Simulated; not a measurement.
The calculation used an electronic-structure code, DFT PBE, scalar-relativistic, plane waves, PAW. All cells share a 420 eV cutoff and Γ-centred k meshes spaced at most about 0.3 Å⁻¹ (about 0.25 or finer for metals, 2π included). Spin is collinear in cells that carry moments; the others ran without spin or lost their moments.

These are static total energies at zero pressure.

**Question.** Order these relaxed structures of ZrPb2O3 by energy, lowest first, with the energy over the lowest of them.
A.
(no moments)
```xyz
6
Lattice="3.9385 0.0000 0.0000 0.0000 3.9385 0.0000 0.0000 0.0000 8.6324" Properties=species:S:1:pos:R:3 pbc="T T T"
Zr    1.9692    1.9692    4.3162
Pb    0.0000    0.0000    0.0000
Pb    0.0000    0.0000    4.3162
O     0.0000    0.0000    6.5449
O     0.0000    0.0000    2.0875
O     1.9692    1.9692    0.0000
```

B.
(parallel moments up to 1.1 μB)
```xyz
6
Lattice="6.2358 0.0000 0.0000 -3.1179 5.4003 0.0000 0.0000 0.0000 3.2736" Properties=species:S:1:pos:R:3 pbc="T T T"
Zr    0.0000    0.0000    0.0000
Pb    3.1179    1.8001    0.0000
Pb    0.0000    3.6002    0.0000
O     1.5589    2.7002    1.6368
O     3.1179    0.0000    1.6368
O    -1.5589    2.7002    1.6368
```

C.
(no moments)
```xyz
6
Lattice="4.0947 0.0000 0.0000 -2.0473 3.5461 0.0000 0.0000 0.0000 9.0990" Properties=species:S:1:pos:R:3 pbc="T T T"
Zr    0.0000    0.0000    4.5495
Pb    0.0000    0.0000    7.5688
Pb    0.0000    0.0000    1.5302
O     2.0473    0.0000    0.0000
O    -1.0237    1.7730    0.0000
O     1.0237    1.7730    0.0000
```

**Answer.** B (0 meV/atom), A (392 meV/atom), C (862 meV/atom). Forms: B P6/mmm; A P4/mmm; C P6/mmm. Counting O atoms around Pb and Zr (those within 1.25 times the shortest such distance or 1.15 times the sum of covalent radii, 1.27 where that leaves under three; a plus sign parts nearer from farther groups; the shortest distance is added where it exceeds 1.18 times the sum of covalent radii): B has Zr 12 from 3.5 Å, Pb 6; A has Zr 8+2 from 3.6 Å, Pb 2; C has Zr 12+12 from 5.0 Å, Pb 6 from 2.6 Å. All come from invented guesses.

These runs have no spin–orbit coupling, which can matter for Pb. The magnetic state reached may not be the lowest. Cells relaxed within their symmetry can be saddle points. Some structure types and database cells were kept out of the candidates from the start, so a known form may be missing.
